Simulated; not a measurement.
# ThRh2Si2 (ThCr2Si2 type): equation of state

An exercise on one series of results from a longer session: the logs are not shown, and one member is left open.

Computed with an electronic-structure code (DFT PBE, scalar-relativistic, plane waves, PAW, unless a step's input says otherwise).

2 further runs of the same task are left out: 2 that didn't finish.

## The system as given

It takes space group I4/mmm (No. 139, tetragonal). The conventional cell has a = 4.116 Å, b = 4.116 Å, c = 10.166 Å, α = 90.00°, β = 90.00°, γ = 90.00°. Th (site symmetry 4/mmm) has 8 Si at 3.16 Å and 8 Rh at 3.27 Å as nearest neighbours. Rh (site symmetry -4m2) is surrounded by 4 Si at 2.44 Å. Si (site symmetry 4mm) is surrounded by 4 Rh at 2.44 Å and 1 Si at 2.47 Å and 4 Th at 3.16 Å.

As a file:

```
CELL_PARAMETERS angstrom
-2.05815 2.05815 5.08282
2.05815 -2.05815 5.08282
2.05815 2.05815 -5.08282
ATOMIC_POSITIONS crystal
Th 0.00000 0.00000 0.00000
Rh 0.75000 0.25000 0.50000
Rh 0.25000 0.75000 0.50000
Si 0.37872 0.37872 0.00000
Si 0.62128 0.62128 0.00000
```

An earlier run at PBE left this cell at 17.225 Å³/atom and -0.01 GPa (10×10×10 mesh).

Volume factors to run: 0.980, 1.020, 0.960, 1.040, 1.070, 1.100, 0.945.

Set-up of the first run:

The input, input.yaml:

```yaml
crystal:
  lattice:
    - [-2.0443318113, 2.0443318113, 5.0487084065]
    - [2.0443318113, -2.0443318113, 5.0487084065]
    - [2.0443318113, 2.0443318113, -5.0487084065]
  atoms:
    - { symbol: Th, position: [0.0, 0.0, 0.0] }
    - { symbol: Rh, position: [0.75, 0.25, 0.5] }
    - { symbol: Rh, position: [0.25, 0.75, 0.5] }
    - { symbol: Si, position: [0.3787164366, 0.3787164366, 0.0] }
    - { symbol: Si, position: [0.6212835634, 0.6212835634, 0.0] }
basis:
  ecutwfc: 420
  ecutrho_ratio: 4
kpoints:
  mp_grid: { grid: [10, 10, 10] }
hamiltonian:
  xc: pbe
scf:
  occupations: { method: gaussian, width: 0.05 }
output:
  forces: true
  stress: true
  eigenvalues: true
relax:
  f_tol: 0.01
  max_steps: 40
  cell: { stress_tol: 0.1, fix: [volume] }
```

Started as:

```
$ dft run input.yaml --threads 4 --pin off --max-ram 8192MiB --backend cpu --events-out ev --progress --plain --runs-dir out
```

Among the steps run: Scaling the volume by 0.980; Volume × 1.020; Scaling the volume by 0.960; At 1.040 of the relaxed volume; Scaling the volume by 1.070; Scaling the volume by 1.100; Volume × 0.945.

One table of the session follows, with a row left open; its other results are not shown here.

It belongs to the step «Energy and pressure against volume». 

| volume (Å³/atom) | energy (meV/atom) | pressure (GPa) |
| --- | --- | --- |
| 16.277 | 30.27 | 10.83 |
| 16.536 | 15.52 | 7.53 |
| 16.880 | 3.71 | 3.54 |
| 17.225 | 0.00 | -0.01 |
| 17.569 | ? | ? |
| 17.913 | 13.43 | -6.00 |
| 18.430 | 38.87 | -9.65 |
| 18.947 | 75.04 | -12.68 |

Q: Estimate the row for volume (Å³/atom) = 17.569 from the others.

Worked estimate for «energy (meV/atom)». A straight line through the neighbours (17.225, 0.00) and (17.913, 13.43) gives 0.00 + (13.43 − 0.00) × (17.569 − 17.225) / (17.913 − 17.225) = 6.71; a parabola fitted to 4 rows on both sides gives 3.65.

As computed: energy (meV/atom): 3.50; pressure (GPa): -3.18. In «energy (meV/atom)» the line misses by +3.21 and the parabola by +0.15.

Wall-clock times with 5 atoms in the input, where recorded: PBE fixed-volume relaxation (7 runs), 21 to 27 s each; PBE single point, 37 s. They ran on 4 threads of Arm Neoverse V1. This isn't a like-for-like benchmark. The hosts were shared, and the program was a development build.
